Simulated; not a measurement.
Elements on the sites of an ideal fcc lattice, at a guessed lattice constant:

```
CELL_PARAMETERS angstrom
-4.14082 -4.14082 0.00000
0.00000 4.14082 4.14082
-4.14082 4.14082 -4.14082
ATOMIC_POSITIONS crystal
Si 0.33333 0.16667 0.66667
Si 0.66667 0.33333 0.33333
Si 0.16667 0.33333 0.33333
Si 0.33333 0.66667 0.66667
Si 0.66667 0.83333 0.33333
Si 0.16667 0.83333 0.33333
Ge 0.50000 0.00000 0.00000
Ge 0.00000 0.00000 0.00000
Ge 0.83333 0.16667 0.66667
Ge 0.50000 0.50000 0.00000
Ge 0.00000 0.50000 0.00000
Ge 0.83333 0.66667 0.66667
```

Cell and atoms were relaxed without symmetry on coarser meshes and computed once more. Computed with DFT PBE, scalar-relativistic, plane waves, PAW.

Cutoff 420 eV; k points 6×6×5 on the computed 12-atom cell (Γ-centred); Gaussian smearing, width 0.10 eV; no spin polarisation.

The relaxation ran on 3×3×2 (shifted) and then 4×4×3 k points with a smearing of 0.1 eV, from sites shaken by 0.02 Å.

Question: What does the relaxation give?

Answer: A volume of 17.27 Å³/atom and no gap on the mesh. It lies 0.32 eV/atom above the elements' standard states (static lattices, no corrections for gases). The atoms leave their sites by 0.66 Å (root mean square) and 0.73 Å at most, and the cell stretches by up to 14.9 % at fixed volume, so the lattice hasn't survived.

```
CELL_PARAMETERS angstrom
-3.82275 -4.70840 0.21068
-0.19380 4.69503 3.79602
-3.67361 4.73862 -3.67990
ATOMIC_POSITIONS crystal
Si 0.31966 0.23321 0.57303
Si 0.68989 0.25984 0.40390
Si 0.13819 0.40767 0.27081
Si 0.34918 0.59790 0.74176
Si 0.60740 0.87096 0.24969
Si 0.22489 0.80424 0.42813
Ge 0.46829 0.04094 0.90562
Ge 0.01970 0.95540 0.10321
Ge 0.88105 0.12259 0.73783
Ge 0.52201 0.44983 0.08294
Ge 0.97942 0.55302 0.92608
Ge 0.79262 0.70068 0.57145
```

The final mesh leaves forces up to 0.11 eV/Å and stresses up to 0.6 GPa: the relaxation ran on a coarser mesh, so the cell's shape, its bonds and its energy belong partly to that mesh.

Cost: 2 runs of about 11 core-minutes in all (earlier runs that led there not counted), on Arm Neoverse V1 (shared hosts).